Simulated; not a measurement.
Theory: DFT PBE, scalar-relativistic, plane waves, PAW. All cells share a 420 eV cutoff and Γ-centred k meshes spaced at most about 0.3 Å⁻¹ (about 0.25 or finer for metals, 2π included). No spin polarisation in the final relaxations.

These are static total energies at zero pressure. All come from trial cells, and lower structures may exist.

Problem. Order these relaxed structures of HfC by energy, lowest first, with the energy over the lowest of them.
1.

Space group P6_3/mmc (No. 194). a = 3.326 Å, b = 3.326 Å, c = 5.242 Å, α = 90.00°, β = 90.00°, γ = 120.00°
```tsv
atom	site	symmetry	x	y	z
Hf	2c	-6m2	0.3333	0.6667	0.2500
C	2a	-3m.	0.0000	0.0000	0.0000
```

2.

Space group I-4m2 (No. 119). a = 4.021 Å, b = 4.021 Å, c = 3.572 Å, α = 90.00°, β = 90.00°, γ = 90.00°
```
atom  site  symmetry       x       y       z
  Hf    2d      -4m2  0.5000  0.0000  0.2500
   C    2a      -4m2  0.0000  0.0000  0.0000
```

3.

Space group P-6m2 (No. 187). a = 3.235 Å, b = 3.235 Å, c = 2.914 Å, α = 90.00°, β = 90.00°, γ = 120.00°
| atom | site | symmetry | x | y | z |
| --- | --- | --- | --- | --- | --- |
| Hf | 1e | -6m2 | 0.6667 | 0.3333 | 0.0000 |
| C | 1d | -6m2 | 0.3333 | 0.6667 | 0.5000 |

Solution. 1 (0 meV/atom), 2 (432 meV/atom), 3 (567 meV/atom). Forms: 1 anti-nickel arsenide type, P6_3/mmc; 2 I-4m2; 3 tungsten carbide type, P-6m2. Counting C atoms around Hf (those within 1.25 times the shortest such distance or 1.15 times the sum of covalent radii): cell 1 has Hf 6; cell 2 has Hf 4; cell 3 has Hf 6.

These runs have no spin–orbit coupling, which can matter for Hf. Cells relaxed within their symmetry can be saddle points. The P6_3/mmc cell of HfC came from shaking the I-4m2 one. The part of the Crystallography Open Database at hand lists HfC in space group No. 225, which no cell shown has. Some candidate types were left out of the draw beforehand, so a known form may be missing.

Run times: 3 of the runs behind this (PBE cell relaxation; inputs of 2 to 4 atoms) took 43 s to 1.9 min of wall time each, on one thread of Arm Neoverse V1. Launch command: `dft run input.yaml --threads 1 --pin off --max-ram 2560MiB --backend cpu --events-out ev --progress --plain --runs-dir out`. The hosts were shared, and the program was a development build.
